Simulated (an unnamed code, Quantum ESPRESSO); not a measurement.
# black phosphorene, 1 layer: response to a perpendicular field, part 2 of 7

How does black phosphorene, 1 layer respond to a gate-like field without added charge?

Quantum ESPRESSO 7.5; plane-wave DFT, vdW-DF-cx, GBRV ultrasoft pseudopotentials made under PBE; geometry and cross-check by the unnamed code with PAW datasets.

So far: The structure; Geometry from the unnamed code.

### 3. Ground state: no field

The zero-field run is the reference. tefield and dipfield are on already, so that all runs share k-points and boundary.

Level of this step: plane-wave DFT, vdW-DF-cx, GBRV ultrasoft pseudopotentials made under PBE (Quantum ESPRESSO 7.5). input_dft overrides the functional of the files.

f0.in reads:

```
&control
  prefix = 'f0'
  outdir = './out'
  pseudo_dir = './pseudo'
  calculation = 'scf'
  tprnfor = .true.
  tefield = .true.
  dipfield = .true.
/
&system
  ibrav = 0
  nat = 4
  ntyp = 1
  ecutwfc = 40
  ecutrho = 200
  input_dft = 'vdw-df-cx'
  occupations = 'smearing'
  smearing = 'fd'
  degauss = 0.004
  edir = 3
  emaxpos = 0.97
  eopreg = 0.04
  eamp = 0.0
/
&electrons
  conv_thr = 1e-09
  mixing_beta = 0.4
  electron_maxstep = 120
  mixing_mode = 'plain'
/
ATOMIC_SPECIES
  P   30.9738  p_pbe_v1.5.uspp.F.UPF
CELL_PARAMETERS angstrom
  4.62892052559319 -0.00000000000000 0.00000000000000
  -0.00000000000000 3.30225142503617 -0.00000000000000
  0.00000000000000 -0.00000000000000 19.24000000000000
ATOMIC_POSITIONS crystal
  P   0.089011499944 0.000000000000 0.445255240746
  P   0.410893147121 0.500000000000 0.445252859088
  P   0.910988578513 -0.000000000000 0.554744759014
  P   0.589106774421 0.500000000000 0.554747141151
K_POINTS automatic
  8 8 1 0 0 0
```

The run is started by

```bash
$ OMP_NUM_THREADS=1 mpirun -n 2 pw.x -nk 2 -in f0.in > f0.out
```

Log:

```text
Program PWSCF v.7.5 starts
[citation notice left out]

     Parallel version (MPI & OpenMP), running on       2 processor cores
     Number of MPI processes:                 2
     Threads/MPI process:                     1

     MPI processes distributed on     1 nodes
[...]
Current dimensions of program PWSCF are:
     Max number of different atomic species (ntypx) = 10
     Max number of k-points (npk) =  40000
     Max angular momentum in pseudopotentials (lmaxx) =  4
     Presently no symmetry can be used with electric field

     IMPORTANT: XC functional enforced from input :
     Exchange-correlation= VDW-DF-CX
                           (   1   4  27   0   1   0   0)
     Any further DFT definition will be discarded
     Please, verify this is what you really want

     K-points division:     npool     =       2
     Subspace diagonalization in iterative solution of the eigenvalue problem:
     a serial algorithm will be used

     G-vector sticks info
     --------------------
     sticks:   dense  smooth     PW     G-vecs:    dense   smooth      PW
     Sum         871     699    203                94753    68005   11183

     Using Slab Decomposition

     bravais-lattice index     =            0
     lattice parameter (alat)  =       8.7474  a.u.
     unit-cell volume          =    1984.6847 (a.u.)^3
     number of atoms/cell      =            4
     number of atomic types    =            1
     number of electrons       =        20.00
     number of Kohn-Sham states=           14
     kinetic-energy cutoff     =      40.0000  Ry
     charge density cutoff     =     200.0000  Ry
     scf convergence threshold =      1.0E-09
     mixing beta               =       0.4000
     number of iterations used =            8  plain     mixing
     Exchange-correlation= VDW-DF-CX
                           (   1   4  27   0   1   0   0)

     celldm(1)=   8.747392  celldm(2)=   0.000000  celldm(3)=   0.000000
     celldm(4)=   0.000000  celldm(5)=   0.000000  celldm(6)=   0.000000

     crystal axes: (cart. coord. in units of alat)
               a(1) = (   1.000000  -0.000000   0.000000 )
               a(2) = (  -0.000000   0.713396  -0.000000 )
               a(3) = (   0.000000  -0.000000   4.156477 )

     reciprocal axes: (cart. coord. in units 2 pi/alat)
               b(1) = (  1.000000  0.000000  0.000000 )
               b(2) = (  0.000000  1.401747  0.000000 )
               b(3) = (  0.000000  0.000000  0.240588 )

     PseudoPot. # 1 for P  read from file:
     ./pseudo/p_pbe_v1.5.uspp.F.UPF
     Pseudo is Ultrasoft + core correction, Zval =  5.0
     Generated by new atomic code, or converted to UPF format
     Using radial grid of  903 points,  6 beta functions with:
                l(1) =   0
                l(2) =   0
                l(3) =   1
                l(4) =   1
                l(5) =   2
                l(6) =   2
     Q(r) pseudized with  8 coefficients,  rinner =    1.300   1.300   1.300
                                                       1.300   1.300

     atomic species   valence    mass     pseudopotential
     P                 5.00    30.97380     P ( 1.00)

     No symmetry found

   Cartesian axes

     site n.     atom                  positions (alat units)
         1        P      tau(   1) = (   0.0890115   0.0000000   1.8506930  )
         2        P      tau(   2) = (   0.4108931   0.3566978   1.8506831  )
         3        P      tau(   3) = (   0.9109886  -0.0000000   2.3057836  )
         4        P      tau(   4) = (   0.5891068   0.3566978   2.3057935  )

     number of k points=    34  Fermi-Dirac smearing, width (Ry)=  0.0040
                       cart. coord. in units 2pi/alat
        k(    1) = (   0.0000000   0.0000000   0.0000000), wk =   0.0312500
        k(    2) = (   0.0000000   0.1752184   0.0000000), wk =   0.0625000
        k(    3) = (   0.0000000   0.3504367   0.0000000), wk =   0.0625000
        k(    4) = (   0.0000000   0.5256551   0.0000000), wk =   0.0625000
        k(    5) = (   0.0000000  -0.7008734   0.0000000), wk =   0.0312500
        k(    6) = (   0.1250000   0.0000000   0.0000000), wk =   0.0625000
        k(    7) = (   0.1250000   0.1752184   0.0000000), wk =   0.0625000
        k(    8) = (   0.1250000   0.3504367   0.0000000), wk =   0.0625000
        k(    9) = (   0.1250000   0.5256551   0.0000000), wk =   0.0625000
        k(   10) = (   0.1250000  -0.7008734   0.0000000), wk =   0.0625000
[...]
k(   34) = (  -0.5000000  -0.7008734   0.0000000), wk =   0.0312500

     Dense  grid:    94753 G-vectors     FFT dimensions: (  40,  30, 180)

     Smooth grid:    68005 G-vectors     FFT dimensions: (  36,  25, 150)

     Initial potential from superposition of free atoms

     starting charge      19.9994, renormalised to      20.0000

     negative rho (up, down):  1.316E-04 0.000E+00

     %%%%%%%%%%%%%%%%%%%%%%%%%%%%%%%%%%%%%%%%%%%%%%%%%%%%%%%%%%%%%%%%%%%%%%%%
     %                                                                      %
     % You are using vdW-DF, which was implemented by the Thonhauser group. %
     % Please cite the following two papers that made this development      %
     % possible and the two reviews that describe the various versions:     %
     %                                                                      %
     %   T. Thonhauser et al., PRL 115, 136402 (2015).                      %
     %   T. Thonhauser et al., PRB 76, 125112 (2007).                       %
     %   K. Berland et al., Rep. Prog. Phys. 78, 066501 (2015).             %
     %   D.C. Langreth et al., J. Phys.: Condens. Matter 21, 084203 (2009). %
     %                                                                      %
     % If you are calculating stress with vdW-DF, please also cite:         %
     %                                                                      %
     %   R. Sabatini et al., J. Phys.: Condens. Matter 24, 424209 (2012).   %
     %                                                                      %
     %%%%%%%%%%%%%%%%%%%%%%%%%%%%%%%%%%%%%%%%%%%%%%%%%%%%%%%%%%%%%%%%%%%%%%%%

     %%%%%%%%%%%%%%%%%%%%%%%%%%%%%%%%%%%%%%%%%%%%%%%%%%%%%%%%%%%%%%%%%%%%%%%%
     %                                                                      %
     %  vdW-DF NEWS:                                                        %
[...]
Adding external electric field

     Computed dipole along edir(3) :
        Dipole                0.0002 Ry au,          0.0005 Debye
        Dipole field          0.0000 Ry au,

        Potential amp.       -0.0001 Ry
        Total length         34.9040 bohr

     total energy              =     -62.01831018 Ry
     estimated scf accuracy    <       0.06073764 Ry

     iteration #  2     ecut=    40.00 Ry     beta= 0.40
[...]
negative rho (up, down):  2.869E-04 0.000E+00

[...]
Dipole               -0.0006 Ry au,         -0.0015 Debye
[...]
total energy              =     -62.01632208 Ry
     estimated scf accuracy    <       0.01843030 Ry

     iteration #  3     ecut=    40.00 Ry     beta= 0.40
[...]
negative rho (up, down):  3.017E-04 0.000E+00

[...]
Dipole                0.0029 Ry au,          0.0074 Debye
[...]
total energy              =     -62.01762112 Ry
     estimated scf accuracy    <       0.00050636 Ry

     iteration #  4     ecut=    40.00 Ry     beta= 0.40
[...]
negative rho (up, down):  3.135E-04 0.000E+00

[...]
Dipole               -0.0027 Ry au,         -0.0068 Debye
[...]
total energy              =     -62.01791211 Ry
     estimated scf accuracy    <       0.00012272 Ry

     iteration #  5     ecut=    40.00 Ry     beta= 0.40
[...]
negative rho (up, down):  3.218E-04 0.000E+00

[...]
Dipole                0.0011 Ry au,          0.0028 Debye
[...]
total energy              =     -62.01796523 Ry
     estimated scf accuracy    <       0.00004234 Ry

     iteration #  6     ecut=    40.00 Ry     beta= 0.40
[...]
negative rho (up, down):  3.262E-04 0.000E+00

[...]
Dipole                0.0001 Ry au,          0.0002 Debye
[...]
total energy              =     -62.01797026 Ry
     estimated scf accuracy    <       0.00001721 Ry

     iteration #  7     ecut=    40.00 Ry     beta= 0.40
[...]
negative rho (up, down):  3.278E-04 0.000E+00

[...]
Dipole               -0.0002 Ry au,         -0.0005 Debye
[...]
total energy              =     -62.01797542 Ry
     estimated scf accuracy    <       0.00000132 Ry

     iteration #  8     ecut=    40.00 Ry     beta= 0.40
[...]
negative rho (up, down):  3.297E-04 0.000E+00

[...]
Dipole                0.0001 Ry au,          0.0002 Debye
[...]
total energy              =     -62.01797681 Ry
     estimated scf accuracy    <       0.00000023 Ry

     iteration #  9     ecut=    40.00 Ry     beta= 0.40
[...]
negative rho (up, down):  3.308E-04 0.000E+00

[...]
Dipole                0.0000 Ry au,          0.0001 Debye
[...]
total energy              =     -62.01797687 Ry
     estimated scf accuracy    <       0.00000009 Ry

     iteration # 10     ecut=    40.00 Ry     beta= 0.40
[...]
negative rho (up, down):  3.315E-04 0.000E+00

[...]
Dipole               -0.0000 Ry au,         -0.0001 Debye
[...]
total energy              =     -62.01797689 Ry
     estimated scf accuracy    <          4.9E-09 Ry

     iteration # 11     ecut=    40.00 Ry     beta= 0.40
[...]
negative rho (up, down):  3.320E-04 0.000E+00

[...]
Dipole               -0.0000 Ry au,         -0.0000 Debye
[...]
total energy              =     -62.01797690 Ry
     estimated scf accuracy    <          1.7E-09 Ry

     iteration # 12     ecut=    40.00 Ry     beta= 0.40
[...]
negative rho (up, down):  3.327E-04 0.000E+00

[...]
Dipole                0.0001 Ry au,          0.0002 Debye
[...]
End of self-consistent calculation

          k = 0.0000 0.0000 0.0000 (  8493 PWs)   bands (ev):

   -16.9194 -14.4631 -11.1529  -7.6154  -6.6970  -6.4629  -5.2919  -3.7193
    -3.6418  -1.9853  -1.1099  -0.3426   0.6799   1.3109

          k = 0.0000 0.1752 0.0000 (  8481 PWs)   bands (ev):

   -16.7342 -14.2694 -11.2346  -7.4766  -6.8932  -6.3003  -6.2061  -4.5999
    -3.5762  -2.0362  -0.9369   0.4175   1.0917   1.9137

          k = 0.0000 0.3504 0.0000 (  8455 PWs)   bands (ev):

   -16.1847 -13.6912 -11.7080  -8.0709  -7.2639  -7.1057  -5.8360  -5.0813
    -3.5847  -2.3969  -0.7197  -0.4480   1.3734   1.5056

          k = 0.0000 0.5257 0.0000 (  8476 PWs)   bands (ev):

   -15.2932 -12.7978 -12.7378  -9.8181  -7.3644  -6.7338  -5.1789  -4.7865
    -3.9894  -3.1472  -0.7321  -0.2400  -0.1479   0.7408

          k = 0.0000-0.7009 0.0000 (  8536 PWs)   bands (ev):

   -14.1160 -14.1148 -11.4302 -11.4300  -6.8989  -6.8988  -4.6795  -4.6779
    -3.9155  -3.9154  -0.7667  -0.7645   0.1712   0.1724

          k = 0.1250 0.0000 0.0000 (  8483 PWs)   bands (ev):

   -16.8445 -14.5696 -11.1696  -8.0867  -6.4193  -6.1505  -5.2345  -3.7730
    -3.3305  -2.5286  -0.6216  -0.2847   0.5177   1.2686

[...]
the Fermi energy is    -1.5345 ev

!    total energy              =     -62.01797690 Ry
     estimated scf accuracy    <          3.8E-10 Ry
     smearing contrib. (-TS)   =      -0.00000106 Ry
     internal energy E=F+TS    =     -62.01797583 Ry

     The total energy is F=E-TS. E is the sum of the following terms:
     one-electron contribution =    -334.16417574 Ry
     hartree contribution      =     170.30460739 Ry
     xc contribution           =     -23.51612376 Ry
     ewald contribution        =     125.35771628 Ry
     electric field correction =       0.00000000 Ry

     convergence has been achieved in  12 iterations

     negative rho (up, down):  3.327E-04 0.000E+00

     Forces acting on atoms (cartesian axes, Ry/au):

     atom    1 type  1   force =    -0.00336957   -0.00000001    0.00018730
     atom    2 type  1   force =     0.00346451   -0.00000000    0.00021786
     atom    3 type  1   force =     0.00336886    0.00000002   -0.00018730
     atom    4 type  1   force =    -0.00346380   -0.00000001   -0.00021786

     Total force =     0.006846     Total SCF correction =     0.000057

[...]
=------------------------------------------------------------------------------=
   JOB DONE.
=------------------------------------------------------------------------------=
[...]
```

Read from the output:

| Quantity | Value |
| --- | --- |
| free energy | -843.7976 eV |
| Fermi energy | -1.534 eV |
| dipole along the normal | 4.16e-5 e·Å |
| valence top, on the run's zero | -1.985 eV |
| conduction bottom, on the run's zero | -1.110 eV |
| gap by band count | 0.8754 eV |

The run needed 12 iterations to bring the estimated error under 1e-09 Ry; the largest force on any atom, held or free, is 0.09 eV/Å.

### 4. Potential by pp.x

The vacuum level is read from the electrostatic potential (plot_num = 11), averaged over planes.

f0.pot.in reads:

```
&inputpp
  prefix = 'f0'
  outdir = './out'
  filplot = 'f0.pot.dat'
  plot_num = 11
/
```

The run is started by

```bash
$ OMP_NUM_THREADS=1 mpirun -n 2 pp.x -in f0.pot.in > f0.pot.out
```

Read from the output:

```
slope of the potential above                                          : 3.80e-5 eV/Å
upper vacuum line continued to the top atoms, over the valence top    : 5.136 eV
slope of the potential below                                          : -3.13e-5 eV/Å
lower vacuum line continued to the bottom atoms, over the valence top : 5.136 eV
vacuum level at the upper face over the valence top of the mesh       : 5.136 eV
vacuum level at the lower face over the valence top of the mesh       : 5.136 eV
```

The vacuum is flat to 0.1 meV/Å, so its level is well defined. Inside the slab the curve depends on the local part of the pseudopotentials; only the vacuum level has a meaning of its own.

[end of part 2 of 7]

[Logs are printed without paths, hosts, clocks, repeated set-up lines and the standing remarks that a program may print on its own settings, such as how far it seeks lower states.]

[Hosts, paths, dates, database ids (printed as entryN), source tags and the programs' standing remarks are cut or masked in the printed files.]

[Maps of the electrostatic potential energy from the unnamed code leave out the sawtooth potential of an applied field or a dipole correction, so their vacuum need not be flat; planar profiles and work functions include it.]
